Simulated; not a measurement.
# Sb$_{2}$Ru, settings compared

The input file (plane waves):

```yaml
crystal:
  lattice:
    - [5.98262698, 0.0, 0.0]
    - [0.0, 6.73247931, 0.0]
    - [0.0, 0.0, 3.23418113]
  atoms:
    - { symbol: Sb, position: [0.18, 0.36, 0.0] }
    - { symbol: Sb, position: [0.82, 0.64, 0.0] }
    - { symbol: Sb, position: [0.68, 0.14, 0.5] }
    - { symbol: Sb, position: [0.32, 0.86, 0.5] }
    - { symbol: Ru, position: [0.0, 0.0, 0.0] }
    - { symbol: Ru, position: [0.5, 0.5, 0.5] }
  symmetry: { tolerance: 0.0003 }
kpoints:
  mp_grid: { grid: [3, 3, 6], shift: [0, 0, 0] }
magnetization:
  spin_polarized: false
scf:
  occupations: { method: fermi_dirac }
hamiltonian:
  pseudopotentials: { kind: paw }
  xc: r2scan
basis:
  ecutwfc: 500
output:
  forces: true
  stress: true
  eigenvalues: true
```

Run with:

```bash
dft run input.yaml --threads 1 --pin off --max-ram 2560MiB --backend cpu --events-out ev --progress --plain --runs-dir out
```

Origin of the cell: a known structure type with other elements, at an estimated volume, so it need not be a known compound.

The smearing width isn't typed, so it takes its default of 0.1 eV.

Output of this run (shortened):

```
Pseudopotentials: kind: paw
Pseudopotential: Sb, paw, valence charge 15, recommended cutoff 500 eV (meta_gga), Sb.paw
Pseudopotential: Ru, paw, valence charge 16, recommended cutoff 500 eV (meta_gga), Ru.paw
Functional definition: r2SCAN
  exchange = r2scan_x(k0 = k0, k1 = k1, a1 = a1)
  correlation = r2scan_c
Crystal: 6 atoms, lattice volume = 130.266 Å³
Basis set: ecut = 500 eV, 3323 PW (Γ), exchange–correlation on 180×200×96 points (64 copies of the dense FFT grid, shifted against one another)
Bands: 56, of which v1, the nominal top of the filled ones, is band 46 counted from 1 (45 counted from 0)
Symmetry: 8 space group operations
Space group: Pnnm (ITA 58), of the structure as read, at distance tolerance 1.5e-3 Å
[… 7 lines left out …]
Initial density: superposition of atomic densities (neutral atoms: chi_scale 0, normalization atom), corrected by the library's trained network
Functional: x = r2scan, c = r2scan; τ floored in thin density (d = 2e-4 eV/Å³)
SCF iter   1: F=—  HF=-37779.537678 eV  Δρ=7.57e-3  dr2=3.03e-2  dr2_τ=5.24e-2  defer=2
SCF iter   2: F=—  HF=-37779.601706 eV  Δρ=4.21e-3  dr2=1.47e-2  dr2_τ=6.57e-4  defer=26
SCF iter   3: F=—  HF=-37779.602627 eV  Δρ=2.25e-3  dr2=4.40e-3  dr2_τ=4.21e-4  defer=26
SCF iter   4: F=—  HF=-37779.603151 eV  Δρ=3.05e-4  dr2=1.06e-4  dr2_τ=7.69e-6  defer=26
SCF iter   5: F=—  HF=-37779.603207 eV  Δρ=9.65e-5  dr2=1.75e-5  dr2_τ=6.06e-7  defer=26
SCF iter   6: F=—  HF=-37779.603211 eV  Δρ=2.35e-5  dr2=1.09e-6  dr2_τ=4.30e-8  defer=26
SCF iter   7: F=-37779.603212 eV  HF=-37779.603212 eV  Δρ=5.95e-6  dr2=3.85e-8  dr2_τ=1.44e-9
SCF 1 converged in 7 iterations: F = -37779.603212 eV  dr2 = 3.85e-8
SCF converged after 7 iterations
Free energy (F): -37779.603212 eV
Harris-Foulkes:  -37779.603212 eV  (|F-HF|=1.49e-8)
Internal energy: -37779.584225 eV  (E = F + TS)
E sigma→0 (E₀):  -37779.593718 eV
Entropy (-TS):   -0.018987 eV (-3.164 meV/atom)
Fermi energy:    13.978226 eV
--- Per-component energies (eV) ---
  E_band       = -867.943764
  E_kinetic    = 1859.970011
  E_local      = -9168.351853  (includes V_loc(G=0)·N_el)
  E_nonlocal   = 2147.299993
  E_hartree    = 3836.497465
  E_xc         = -878.958474
  E_vxc        = -945.877789  (∫ρ·V_xc dr)
  E_paw        = -25374.603796  (= ΣΔE_a)
  E_vpaw       = -2498.879906  (= ΣTr[D̂ρ^β])
  E_aug_tail   = 0.000181  (compensation charges beyond the density's cutoff)
  E_vtau       = 64.906085  (kinetic-family band-sum trace: ∫τ·v_τ [+ j·A + Jᵃ·Aᵃ] dr)
  E_ewald      = -10202.839990
  E_core_change = 1.402237  (= ΣΔE_core)
  E_smearing   = -0.018987  (= −TS)
  Σ components = -37779.603212   (vs F -37779.603212, Δ=0.00e0)
--- Forces (eV/Å), atoms counted from 1 ---
  atom   1  Sb     0.260205    -0.103389     0.000000
  atom   2  Sb    -0.260205     0.103389     0.000000
  atom   3  Sb     0.260205     0.103389     0.000000
  atom   4  Sb    -0.260205    -0.103389     0.000000
  atom   5  Ru    -0.000000    -0.000000     0.000000
  atom   6  Ru     0.000000     0.000000     0.000000
  max |Σ_I F_I| component: 1.39e-17 eV/Å
--- Stress (GPa, compression-positive) ---
       -1.100969       0.000000       0.000000
        0.000000      -0.911520       0.000000
        0.000000       0.000000      -1.721800
  P = ⅓ Tr σ = -1.2448 GPa (-12.448 kbar)
```

The same input was run again with these changes:

1. `scf.mixing.preconditioner` default → none; `kpoints.mp_grid.grid` [3, 3, 6] → [2, 2, 3]
2. `basis.xc_grid` default → 2; `scf.lower_state_search` default → light
3. `accuracy` default → low; `hamiltonian.pseudopotentials` { kind: paw } → { kind: nc }
4. `hamiltonian.hubbard` default → { sites: [{ species: Sb, l: f, u_eff: 4.0 }] }; `scf.max_iter` default → 80

```
 run            end  SCF iterations  P (GPa)  max force component (eV/Å)  moment (μB)  ΔE(σ→0) (meV/atom)
base      converged               7    -1.24                       0.260            –                   0
   1      converged               7    -1.24                       0.319            –              -17.70
   2      converged               7    -1.24                       0.260            –                0.00
   3      converged              10    -3.27                       0.157            –                   –
   4  input refused               0        –                           –            –                   –
```

Energies are compared only where functional, datasets, charge and starting cell are the same.

Not properties of the system: run 1 (too coarse or loose: `kpoints.mp_grid.grid` = [2, 2, 3]), run 3 (too coarse or loose: `accuracy` = low).

Caveats of the base run: no moments, though an odd count or open d shells may carry them; no spin-orbit coupling, though heavy elements are present; the k mesh is coarse if the cell is a metal.

Run 3: the cutoff lies below the datasets' advice.

Time of the base run: 16 s on 1 thread of Arm Neoverse V2 (shared host), peak memory 0.65 GiB, from the program's own first density.
